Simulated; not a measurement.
## Structure search: one Si4Ge3 candidate

Level of theory: DFT PBE, scalar-relativistic, plane waves, PAW. Cutoff 420 eV, Gaussian smearing, Γ-centred meshes. Cell and atoms relax first on a coarse mesh, the cell is then made exact in the group found at 0.06 to 0.08 Å, and last on a converged mesh; the steps can't lower the symmetry of their start. No spin polarisation.

The guess for Si4Ge3 was proposed by analogy with related compounds (R3, No. 146). Its size is a guess.

```cif
data_structure
_symmetry_space_group_name_H-M 'P 1'
_symmetry_Int_Tables_number 1
_cell_length_a 6.7844
_cell_length_b 6.7844
_cell_length_c 6.7844
_cell_angle_alpha 99.589
_cell_angle_beta 99.589
_cell_angle_gamma 99.589
_cell_volume 297.49
loop_
_atom_site_label
_atom_site_type_symbol
_atom_site_fract_x
_atom_site_fract_y
_atom_site_fract_z
_atom_site_occupancy
Si1 Si 0.83929 0.98214 0.55357 1
Si2 Si 0.26786 0.69643 0.41071 1
Si3 Si 0.55357 0.83929 0.98214 1
Si4 Si 0.41071 0.26786 0.69643 1
Si5 Si 0.98214 0.55357 0.83929 1
Si6 Si 0.69643 0.41071 0.26786 1
Si7 Si 0.87500 0.87500 0.87500 1
Si8 Si 0.12500 0.12500 0.12500 1
Ge1 Ge 0.16071 0.01786 0.44643 1
Ge2 Ge 0.73214 0.30357 0.58929 1
Ge3 Ge 0.44643 0.16071 0.01786 1
Ge4 Ge 0.58929 0.73214 0.30357 1
Ge5 Ge 0.01786 0.44643 0.16071 1
Ge6 Ge 0.30357 0.58929 0.73214 1
```

Formation energies are uncorrected and refer to the elements' standard structures at the same level.

Problem. Where does the relaxation end?

Solution. The symmetry stays R3 (No. 146). The volume per atom grows by 2.2 %, from 21.2 to 21.7 Å³. The shortest distance goes from 2.40 Å (Si–Ge and Si–Si) to 2.37 Å (Si–Si). Conventional cell: a = 10.440 Å, c = 9.663 Å. Si on a site of symmetry 1 has 1 Si at 2.37 Å and 3 Ge at 2.42–2.43 Å; Si on a second site of symmetry 1 has 4 Ge at 2.42 Å; around Si on a site of symmetry 3 lie 4 Si at 2.37 Å; around Si on a second site of symmetry 3 lie 1 Si at 2.37 Å and 3 Ge at 2.43 Å; Ge on its first site has 4 Si at 2.42–2.43 Å; 1 more site not described.

```
Si Ge
1.0
     5.21991    3.01372    3.22111
    -5.21991    3.01372    3.22111
     0.00000   -6.02744    3.22111
Si Ge
8 6
Cartesian
  -0.7380 2.1156 7.6697
  -2.2336 0.4345 4.4238
  -1.4631 -1.6969 7.6697
  0.7405 -2.1515 4.4238
  2.2011 -0.4187 7.6697
  1.4930 1.7171 4.4238
  0.0000 0.0000 8.4569
  0.0000 0.0000 1.1670
  0.7415 -2.1554 2.0018
  2.2360 -0.4352 5.2444
  1.4959 1.7199 2.0018
  -0.7411 2.1540 5.2444
  -2.2374 0.4355 2.0018
  -1.4949 -1.7188 5.2444
```

Problem. Give its energy and gap.

Solution.

| Item | Value |
| --- | --- |
| Formation energy | +0.020 eV/atom |
| Gap on the 6×6×6 mesh of the 14-atom cell | 0.66 eV |

The formation energy is too near zero to say whether this cell lies below the elements.

The last run used Gaussian smearing of 0.02 eV. Kohn–Sham gaps at this level usually fall short of measured ones. A later test with randomly moved atoms came back to the same energy, though modes that don't fit the test's cell weren't probed.

Run times: of two of the runs behind this (PBE cell relaxation; inputs of 14 atoms), the shorter took 53 s of wall time and the longer 3.9 min, on one thread of Intel Xeon Platinum 8259CL (Skylake/Cascade Lake). Launch command: `dft run input.yaml --threads 1 --pin off --max-ram 2560MiB --backend cpu --events-out ev --progress --plain --runs-dir out`. The hosts were shared, so the times are rough. The program was a development build.
